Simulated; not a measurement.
**Strain and the gap of SrHfN2 (ordering on wurtzite)**

SrHfN2 as one 4-atom ordering (P3m1) on the wurtzite lattice, relaxed with r2SCAN. The symmetry is P3m1 (No. 156, trigonal); a = 3.683 Å, c = 6.212 Å in the conventional setting, 18.24 Å³ an atom. Sr has 4 N at 2.37–2.74 Å; Hf has 4 N at 1.91–2.19 Å; N has 3 Hf at 2.19 Å and 1 Sr at 2.74 Å; N has 1 Hf at 1.91 Å and 3 Sr at 2.37 Å.

The axes x, y and z are those of this cell:
```
Sr Hf N
1.0
     3.68264    0.00000    0.00000
    -1.84132    3.18926    0.00000
     0.00000    0.00000    6.21177
Sr Hf N
1 1 2
Cartesian
  0.0000 2.1262 -0.0756
  1.8413 1.0631 3.1868
  0.0000 2.1262 2.6668
  1.8413 1.0631 5.0925
```

Unstrained: With PBE the valence top lies at H and the conduction bottom at Γ, 1.566 eV higher; the smallest vertical gap, at H, is 2.113 eV. The r2SCAN gap is indirect, 1.912 eV (H to Γ), below the direct gap of 2.428 eV at H. The HSE06 gap is indirect, 2.461 eV (H to Γ), below the direct gap of 3.120 eV at H. Meshes: PBE 12×12×4, r2SCAN 12×12×4, HSE06 6×6×4. Strains are changes of length per length, and xy shears are angles. After each strain the atoms were relaxed again with r2SCAN within the symmetry that the strain leaves, so tilts or polar shifts that break it weren't tested; points keep the names that they have in the unstrained zone. All values are calculated for a non-magnetic cell, which may be hypothetical.

Changes of the least gap in eV (an overlap counts as a negative gap):
```json
{"strain": "epitaxial -4.0 % in the xy plane, free normal strain +3.18 %", "volume change (%)": "-4.9", "space group": "P3m1", "PBE": "+0.143", "r2SCAN": "+0.152", "HSE06": "+0.163", "energy rise, r2SCAN (meV/atom)": "35.0"}
{"strain": "xy shear, engineering strain (angle) -4.0 %", "volume change (%)": "0.0", "space group": "P1", "PBE": "-0.007", "r2SCAN": "-0.007", "HSE06": "-0.007", "energy rise, r2SCAN (meV/atom)": "3.1"}
{"strain": "epitaxial -3.0 % in the xy plane, free normal strain +2.43 %", "volume change (%)": "-3.6", "space group": "P3m1", "PBE": "+0.095", "r2SCAN": "+0.102", "HSE06": "+0.110", "energy rise, r2SCAN (meV/atom)": "19.2"}
{"strain": "uniaxial -3.0 % along x", "volume change (%)": "-3.0", "space group": "Cm", "PBE": "+0.057", "r2SCAN": "+0.060", "HSE06": "+0.066", "energy rise, r2SCAN (meV/atom)": "8.0"}
```

Epitaxial -4.0 % in the xy plane, free normal strain +3.18 %. HSE06: the gap goes from 2.461 to 2.624 eV (+0.163 eV). Stress change with r2SCAN, compression positive: xx +8.12, yy +8.12, zz +0.02 GPa.

Xy shear, engineering strain (angle) -4.0 %. HSE06: the gap goes from 2.461 to 2.454 eV (-0.007 eV); the edges go from H → Γ to (1/3, 0.359, -1/2) → Γ. Stress change with r2SCAN, compression positive: xx -0.12, yy +0.18, zz -0.07, xy +1.34, xz -0.14 GPa.

Epitaxial -3.0 % in the xy plane, free normal strain +2.43 %. HSE06: the gap goes from 2.461 to 2.571 eV (+0.110 eV). Stress change with r2SCAN, compression positive: xx +5.87, yy +5.87, zz +0.01 GPa.

Uniaxial -3.0 % along x, other directions held. HSE06: the gap goes from 2.461 to 2.527 eV (+0.066 eV); the edges go from H → Γ to (0.307, 0.344, -1/2) → Γ. Stress change with r2SCAN, compression positive: xx +4.78, yy +2.53, zz +1.98, yz -0.14 GPa.

No spin-orbit coupling is included; it can move band edges with weight on the heavy atoms by tenths of an eV.

Where an edge lies off the special points, it is a point of the mesh or the k point where a search put PBE's edge or least direct gap, reused for the other functionals, whose own edges may lie a little apart.

Coordinates of k points refer to the reciprocal vectors of the primitive cell of the runs.

The meshes of the hybrids are coarse, so their gaps aren't converged to the digits shown.

Wall times with 4 atoms in the input: PBE single point (5 runs), 4.2 to 19 s each; r2SCAN single point (5 runs), 8.2 to 34 s each; HSE06 single point (5 runs), 80 s to 2.7 min each. They ran on 4 threads of Intel Xeon Platinum 8259CL (Skylake/Cascade Lake). Launch command: `dft run input.yaml --threads 4 --pin off --max-ram 4608MiB --backend cpu --events-out ev --progress --plain --runs-dir out`. Each time covers all that its run computed. The hosts were shared, so the times are rough. The program was a development build.
